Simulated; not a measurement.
## Is this AlGaP2 structure a true minimum?

It was reached by relaxing an invented guess, and it needn't be the stable form of this composition.

Computed with an electronic-structure code, DFT PBE, scalar-relativistic, plane waves, PAW. Cutoff 420 eV; k points 12×12×12 on the computed 4-atom cell (Γ-centred); Gaussian smearing, width 0.02 eV; no spin polarisation.

The cell below (4 atoms, space group R3m (No. 160)) is relaxed within its symmetry.

```yaml
crystal:
  lattice:
    - [1.94713, 1.12418, 6.35938]
    - [-1.94713, 1.12418, 6.35938]
    - [0.00000, -2.24836, 6.35938]
  atoms:
    - { symbol: Al, position: [0.49984, 0.49984, 0.49984] }
    - { symbol: Ga, position: [0.00010, 0.00010, 0.00010] }
    - { symbol: P, position: [0.62473, 0.62473, 0.62473] }
    - { symbol: P, position: [0.12533, 0.12533, 0.12533] }
```

For the test a repeat of it with 8 atoms (edges 3.89, 6.75, 6.75 Å) was strained at random (σ = 1.5 % a component), the atoms were moved at random (σ = 0.05 Å), and all was relaxed again on a coarse 4×2×4 mesh (in the run’s order of axes) with 0.10 eV smearing, with no symmetry imposed.

Question: What happens?

Answer: It returns, within 1 meV/atom of the unmoved cell on that mesh and with the same symmetry when read at 0.1 Å (Cm at 0.01 Å, so small strains and shifts remain). So it is stable against the distortions that fit this cell and that this random move excites. Modes that don't fit the cell aren't tested.

Wall-clock times, where recorded: PBE single point (8 atoms), 3.6 s; PBE cell relaxation (2 runs, 4 to 8 atoms), 30 to 35 s each. They ran on one thread of Intel Xeon 6975P-C (Granite Rapids). Launch command: `dft run input.yaml --threads 1 --pin off --max-ram 3072MiB --backend cpu --events-out ev --progress --plain --runs-dir out`. This isn't a like-for-like benchmark. The hosts were shared, and the program was a development build.
